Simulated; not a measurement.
## Competing defect configurations in α-quartz SiO2, charge +1

Calculated with an electronic-structure code (density functional theory, PAW, plane waves); no spin–orbit coupling unless a column names it. Supercell Si25O48, charge +1, a = 9.902 Å, b = 9.902 Å, c = 10.886 Å, α = 90.00°, β = 90.00°, γ = 120.00°, the single k point (¼, ¼, ¼) without its symmetry partners. All starts hold the same atoms, so total energies compare directly. Each was relaxed with PBEsol in a fixed cell; other functionals are single points on PBEsol atoms.

Starts (places in fractions of the cell):
- start 1: an added Si started as a split pair with a Si atom at (0.265, 0.265, 0.500)
- start 2: Si started in the widest void at (0.500, 0.674, 0.583)
- start 3: an added Si started as a split pair with an O atom at (0.427, 0.294, 0.440)

Task: Which start is likely to end lowest, and by about how much?

Result: PBEsol: start 1, by 0.02 eV over the next; HSE06: start 3, by 0.04 eV over the next.

| start | PBEsol energy above the lowest (eV) | HSE06 energy above the lowest (eV) | moment (μB; PBEsol, HSE06) | nearest atoms at the end (Å) |
| --- | --- | --- | --- | --- |
| start 1 | 0.00 | 0.04 | 1.0; 1.0 | O 1.63, O 1.83, O 2.78, O 2.85 |
| start 2 | 0.37 | 0.58 | 1.0; 1.0 | O 1.94, O 1.95, Si 2.63, Si 2.65 |
| start 3 | 0.02 | 0.00 | 1.0; 1.0 | O 1.96, O 2.35, O 2.47, O 2.72 |

The functionals order the lowest ends differently, within small differences. The two lowest structures lie within 0.04 eV by HSE06, inside the errors of such a cell. In start 3 an atom moved over 1.2 Å, so the end is another structure than the start's name says.

Nearest atoms count from the first placed atom, else from the first vacant site. Each end is a point of small forces, not tested as a minimum, and a lower structure may exist that no start reached.

Wall times with 73 atoms in the input: PBEsol relaxation (3 runs), 17 to 23 s each; HSE06 single point (3 runs), 34 to 39 s each. They ran on one NVIDIA GB300 GPU, with 8 threads of Arm Neoverse V2. Launch command: `dft run in.yaml --threads 8 --pin off --max-ram 118750MiB --runs-dir r --events-out ev --progress --plain --backend cuda --devices 0,`. Each time covers all that its run computed. The hosts were shared, so the times are rough. The program was a development build.
